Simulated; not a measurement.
Computed with DFT PBE, scalar-relativistic, plane waves, PAW. Settings: cutoff 420 eV, Γ-centred meshes spaced at most about 0.3 Å⁻¹, and about 0.25 Å⁻¹ or finer for metals (2π included), Gaussian smearing. No spin polarisation.

Each guess is relaxed in cell and atoms at zero pressure, on a coarse mesh first where it starts far from rest and then on a converged one. The steps can't lower the symmetry of the start, but it can rise. Energies are static (0 K, no zero-point motion).

Two unrelaxed guesses for Ti2AlN3:

A. (collinear spin from parallel moments)

```xyz
6
Lattice="4.8395 0.0000 0.0000 -2.4198 4.1912 0.0000 0.0000 0.0000 3.7593" Properties=species:S:1:pos:R:3 pbc="T T T"
Ti    2.4198    1.3970    0.0000
Ti    0.0000    2.7941    0.0000
Al    0.0000    0.0000    0.0000
N     2.4198    0.0000    1.8796
N     1.2099    2.0956    1.8796
N    -1.2099    2.0956    1.8796
```

B. (collinear spin from parallel moments)

```xyz
6
Lattice="-1.6411 1.6411 6.9625 1.6411 -1.6411 6.9625 1.6411 1.6411 -6.9625" Properties=species:S:1:pos:R:3 pbc="T T T"
Ti    0.0000    0.0000    9.2834
Ti    0.0000    0.0000    4.6416
Al    0.0000    0.0000    0.0000
N     0.0000    0.0000    2.3209
N     0.0000    0.0000   11.6041
N     0.0000    0.0000    6.9625
```

Question: Where do they end, and which end is lower?

Answer: B ends lower, by 0.74 eV/atom. A: P6/mmm at 12.7 Å³/atom → P6/mmm at 11.4 Å³/atom; B: I4/mmm at 12.5 Å³/atom → I4/mmm at 9.3 Å³/atom. Counting N atoms around Al and Ti (those within 1.25 times the shortest such distance or 1.15 times the sum of covalent radii, 1.27 where that leaves under three; the shortest distance is added where it exceeds 1.18 times the sum of covalent radii), the end of A has Ti 6, Al 12 from 3.0 Å and the end of B has Ti 6, Al 6. End of A. Conventional cell: a = 5.371 Å, c = 2.728 Å. Around Ti lie 6 N at 2.06 Å, 2 Ti at 2.73 Å, 3 Ti at 3.10 Å and 3 Al at 3.10 Å; Al has 2 Al at 2.73 Å, 12 N at 3.01 Å and 6 Ti at 3.10 Å; N has 4 Ti at 2.06 Å, 6 N at 2.69–2.73 Å and 4 Al at 3.01 Å. End of B. Conventional cell: a = 2.945 Å, c = 12.820 Å. Around Ti lie 6 N at 2.09–2.19 Å, 8 Ti at 2.91–2.95 Å and 4 Al at 3.02 Å; Al has 6 N at 2.05–2.08 Å, 4 Al at 2.95 Å and 8 Ti at 3.02 Å; N on a site of symmetry 4mm is surrounded by 1 Al at 2.05 Å and 5 Ti at 2.09–2.17 Å; 1 more site not described.

Ends held by symmetry can be saddle points. Neither end is the lowest form computed: that has Ti and Al ordered on rock salt sites, space group P-3m1 (No. 164) and lies 24 meV/atom below the better end. Some structure types and database cells were kept out of the candidates from the start, so a known form may be missing.
